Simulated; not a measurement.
Elements on the sites of an ideal zinc blende lattice, at a guessed lattice constant:

```xyz
20
Lattice="2.6697 2.6697 5.3393 -2.6697 -2.6697 5.3393 8.0090 -5.3393 2.6697" Properties=species:S:1:pos:R:3 pbc="T T T"
B     5.3393   -2.6697    2.6697
P     4.0045   -4.0045    9.3438
P     6.6742   -4.0045    6.6742
P     6.6742   -4.0045   12.0135
P    -1.3348   -1.3348    6.6742
P     1.3348   -1.3348    9.3438
P     4.0045   -1.3348    6.6742
P     1.3348   -4.0045    6.6742
P     4.0045   -4.0045    4.0045
P     1.3348    1.3348    6.6742
P     1.3348   -1.3348    4.0045
Ga    5.3393   -5.3393    5.3393
Ga    8.0090   -2.6697    5.3393
Ga    0.0000    0.0000    0.0000
Ga    2.6697   -2.6697    5.3393
Ga    5.3393    0.0000    5.3393
Ga    5.3393   -2.6697    8.0090
In    2.6697    0.0000    2.6697
In    0.0000    0.0000    5.3393
In    2.6697    0.0000    8.0090
```

Cell and atoms were relaxed without symmetry on coarser meshes and computed once more. Method: DFT PBE, scalar-relativistic, plane waves, PAW.

Cutoff 420 eV; k points 4×4×3 on the computed 20-atom cell (Γ-centred); Gaussian smearing, width 0.02 eV; no spin polarisation.

The relaxation ran on 2×2×2 (shifted) and then 3×3×2 k points with a smearing of 0.1 eV, from sites shaken by 0.02 Å.

What does the relaxation give?

A volume of 21.28 Å³/atom and a gap on the mesh of 0.97 eV. It lies 0.29 eV/atom below the elements' standard states (static lattices, no corrections for gases). The atoms leave their sites by 0.22 Å (root mean square) and 0.43 Å at most, and the cell stretches by up to 0.7 % at fixed volume.

```yaml
crystal:
  lattice:
    - [2.76839, 2.77036, 5.50562]
    - [-2.77024, -2.76792, 5.50532]
    - [8.36228, -5.59245, 2.75011]
  atoms:
    - { symbol: B, position: [0.19125, 0.99250, 0.60505] }
    - { symbol: P, position: [0.52819, 0.88022, 0.59822] }
    - { symbol: P, position: [0.47357, 0.36823, 0.78767] }
    - { symbol: P, position: [0.99694, 0.88019, 0.77172] }
    - { symbol: P, position: [0.38085, 0.89510, 0.98968] }
    - { symbol: P, position: [0.80042, 0.89633, 0.19560] }
    - { symbol: P, position: [0.66303, 0.37033, 0.41039] }
    - { symbol: P, position: [0.15689, 0.87614, 0.44340] }
    - { symbol: P, position: [0.07887, 0.32385, 0.60230] }
    - { symbol: P, position: [0.90016, 0.37198, 0.98190] }
    - { symbol: P, position: [0.27729, 0.39268, 0.21986] }
    - { symbol: Ga, position: [0.10827, 0.49638, 0.78150] }
    - { symbol: Ga, position: [0.60604, 0.99902, 0.78292] }
    - { symbol: Ga, position: [0.01475, 0.00221, 0.98056] }
    - { symbol: Ga, position: [0.28752, 0.49640, 0.42470] }
    - { symbol: Ga, position: [0.79008, 0.99973, 0.41286] }
    - { symbol: Ga, position: [0.69806, 0.49645, 0.59974] }
    - { symbol: In, position: [0.39336, 0.99917, 0.21768] }
    - { symbol: In, position: [0.50063, 0.50124, 0.99624] }
    - { symbol: In, position: [0.89782, 0.50329, 0.20034] }
```

The gap is read on a mesh, which can miss the band edges, so it can be too wide.

Cost: 2 runs of about 6.8 core-minutes in all (earlier runs that led there not counted), on AMD EPYC 7R43 (Zen 3) (shared hosts).